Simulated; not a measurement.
The elements of this relaxed trial crystal are hidden behind letters.

```
lattice vectors (Å)
   2.4964    0.0000    0.0000
  -1.2482    2.1620    0.0000
   0.0000    0.0000    8.2175
fractional positions
X 0.3333 0.6667 0.0000
Z 0.3333 0.6667 0.5000
Z 0.6667 0.3333 0.2556
Z 0.6667 0.3333 0.7444
```

Computed with DFT PBE, scalar-relativistic, plane waves, PAW. Plane waves to 420 eV, a 24×24×6 mesh through Γ for the 4-atom cell and 0.10 eV Gaussian smearing; collinear spin.

| Quantity | Value |
| --- | --- |
| Space group | P-6m2 (No. 187) |
| Conventional cell | a = 2.496 Å, c = 8.217 Å |
| Volume per atom | 11.09 Å³ |
| Density | 8.71 g/cm³ |
| Energy over the elements | +0.05 eV/atom |
| Gap on the 24×24×6 mesh of the 4-atom cell | 0 eV (a metal) |
| Net moment per atom | 1.81 μB |

Energies are uncorrected and count from the elements' standard states at the same level.

Question: X is a d-block element of period 4 and Z is a d-block element of period 4. Which elements are they?

Answer: X = Fe, Z = Co, so the formula is FeCo3. Density times volume gives a mean mass of 8.71 × 11.09/1.6605 = 58.2 u per atom, and this set has 58.2 u. Fe is surrounded by 6 Fe at 2.50 Å and 6 Co at 2.55 Å; Co on a site of symmetry -6m2 is surrounded by 12 Co at 2.47–2.50 Å; around Co on a site of symmetry 3m lie 9 Co at 2.47–2.50 Å and 3 Fe at 2.55 Å. Other sets within the hints have nearly the same mass, so mass alone doesn't settle it; this one was computed.

Another magnetic order may lie lower. Symmetry constrained the relaxation, so the result can be a saddle point.

Wall times with 4 atoms in the input, where recorded: PBE single point, 12 s; PBE cell relaxation (2 runs), 50 s to 4.2 min each. They ran on 4 threads of Intel Xeon at 2.7 GHz. Launch command: `dft run input.yaml --threads 4 --pin off --max-ram 8192MiB --backend cpu --events-out ev --progress --plain --runs-dir out`. This isn't a like-for-like benchmark. The hosts were shared, and the program was a development build.
